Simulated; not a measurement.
Theory: DFT PBE, scalar-relativistic, plane waves, PAW. Settings: cutoff 420 eV, Γ-centred meshes spaced at most about 0.3 Å⁻¹, and about 0.25 Å⁻¹ or finer for metals (2π included), Gaussian smearing. No spin polarisation.

Each guess is relaxed in cell and atoms at zero pressure, on a coarse mesh first where it starts far from rest and then on a converged one. The steps can't lower the symmetry of the start, but it can rise. Energies are static (0 K, no zero-point motion).

Two unrelaxed guesses for ZnB₄:

Guess 1.

```
Zn B
1.0
     2.64553    0.00000    0.00000
     0.00000    2.64553    0.00000
     0.00000    0.00000    4.45235
Zn B
1 4
Direct
  0.00000 0.00000 0.50000
  0.35910 0.35910 0.50000
  0.64090 0.64090 0.50000
  0.35910 0.64090 0.50000
  0.64090 0.35910 0.50000
```

Guess 2.

```
Zn B
1.0
     3.61912    0.00000    0.00000
     0.00000    3.61912    0.00000
     0.00000    0.00000    3.61912
Zn B
1 4
Direct
  0.00000 0.00000 0.00000
  0.50000 0.50000 0.50000
  0.50000 0.00000 0.00000
  0.00000 0.50000 0.00000
  0.00000 0.00000 0.50000
```

Problem. Where do they end, and which end is lower?

Solution. Guess 1 ends lower, by 1.42 eV/atom. Guess 1: P4/mmm at 6.2 Å³/atom → P4/mmm at 9.9 Å³/atom; Guess 2: Pm-3m at 9.5 Å³/atom → Pm-3m at 12.5 Å³/atom. Counting B atoms around Zn (those within 1.25 times the shortest such distance or 1.15 times the sum of covalent radii), the end of guess 1 has Zn 4 and the end of guess 2 has Zn 6. The end of guess 1 holds B–B units of three or more atoms (shortest 1.72 Å); in the end of guess 2 the shortest B–B distance is 2.80 Å. End of guess 1. Conventional cell: a = 4.782 Å, c = 2.157 Å. Around Zn lie 2 Zn at 2.16 Å and 4 B at 2.17 Å; B has 2 B at 1.72 Å, 2 B at 2.16 Å and 1 Zn at 2.17 Å. End of guess 2. Conventional cell: a = 3.964 Å. Zn has 6 B at 1.98 Å; B on a site of symmetry m-3m has 12 B at 2.80 Å (long contacts); B on a site of symmetry 4/mmm is surrounded by 2 Zn at 1.98 Å and 12 B at 2.80 Å.

Ends held by symmetry can be saddle points. Neither end is the lowest form computed: that has space group C2/m (No. 12) and lies 0.80 eV/atom below the better end. Even the lowest of the cells shown lies +1.23 eV/atom against the elements. Some candidate types were left out of the draw beforehand, so a known form may be missing.
